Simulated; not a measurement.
# Ionic part of the dielectric constant of Ag₂S, mode by mode

Level of theory: DFT PBE, scalar-relativistic, plane waves, PAW. Plane waves to 420 eV; Γ-centred k mesh 6×6×6; fixed occupations. No spin polarisation. Phonons by linear response, acoustic sum rule imposed.

Space group Fd-3m (No. 227), cubic, a = 10.870 Å. Ag is surrounded by 2 S at 2.35 Å; S has 4 Ag at 2.35 Å.

The structure comes from a generated guess, relaxed at this level; another structure or a mixture of phases may lie lower.

The primitive cell has V = 321.05 Å³ and ε∞,xx = 2.641. Each polar mode adds Δε = (4.92064×10⁷/V)·S/ν² along x, with S its oscillator strength in e²/amu, ν in cm⁻¹ and V in Å³.

Problem. From these modes, find each Δε and ε0,xx.
```tsv
ν (cm⁻¹)	S_xx (e²/amu)
79.04	0.00161
354.43	0.02315
```

Solution.
```
ν (cm⁻¹)    Δε
   79.04  0.04
  354.43  0.03
```

The sum is 0.07, so ε0,xx = 2.71; the run's tensor has 2.71.

Problem. Where do the longitudinal modes lie for a wave vector along x?

Solution. At 79.62, 356.32 cm⁻¹. The Lyddane–Sachs–Teller product Π(ν_LO/ν_TO)² = 1.03 agrees with ε0/ε∞ = 1.03.

Run time: the PBE phonon run behind this needed 5 min (wall time) on 4 threads of Arm Neoverse V1, with a peak memory of 4.2 GiB. Command: `dft run input.yaml --threads 4 --pin off --max-ram 8192MiB --backend cpu --events-out ev --progress --plain --runs-dir out`. The host was shared with other jobs. The program was a development build.
